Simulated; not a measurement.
Competing defect configurations in corundum Al2O3, charge −1

Calculated with an electronic-structure code (density functional theory, PAW, plane waves); no spin–orbit coupling unless a column names it. Supercell Al49O72, charge −1, a = 9.548 Å, b = 9.548 Å, c = 13.014 Å, α = 90.00°, β = 90.00°, γ = 120.00°, the single k point (¼, ¼, ¼) without its symmetry partners. All starts hold the same atoms, so total energies compare directly. Each was relaxed with PBEsol in a fixed cell; other functionals are single points on PBEsol atoms.

Starts (places in fractions of the cell):
- start 1: an added Al started as a split pair with an O atom at (0.680, 0.514, 0.583)
- start 2: Al started in the widest void at (0.496, 0.490, 0.500)

Task: Which start is likely to end lowest, and by about how much?

Result: PBEsol: start 1, by 0.10 eV over the next; HSE06: start 1, by 0.21 eV over the next.

| start | PBEsol energy above the lowest (eV) | HSE06 energy above the lowest (eV) | moment (μB; PBEsol, HSE06) | nearest atoms at the end (Å) |
| --- | --- | --- | --- | --- |
| start 1 | 0.00 | 0.00 | 0 (no spin) | O 1.86, O 1.86, O 1.86, Al 2.23 |
| start 2 | 0.10 | 0.21 | 0 (no spin) | O 1.89, O 1.91, O 1.95, Al 2.23 |

The functionals agree on the lowest. By HSE06 the Boltzmann weight of the second against the lowest is about 0.08 at 1000 K, before site counts and vibrations. Two or more spare electrons ran without spin, so states with unpaired spins weren't tried; where they sit decides much of these differences.

Nearest atoms count from the first placed atom, else from the first vacant site. Each end is a point of small forces, not tested as a minimum, and a lower structure may exist that no start reached.

Wall time of the runs with 121 atoms in the input: PBEsol relaxation (2 runs), 10 to 12 s each; HSE06 single point (2 runs), 22 s each. They ran on one NVIDIA GB200 GPU, with 8 threads of Arm Neoverse V2. Launch command: `dft run in.yaml --threads 8 --pin off --max-ram 118750MiB --runs-dir r --events-out ev --progress --plain --backend cuda --devices 0, --max-vram 170GiB`. The times give a sense of scale, and aren't a controlled comparison. The hosts were shared, and the program was a development build.
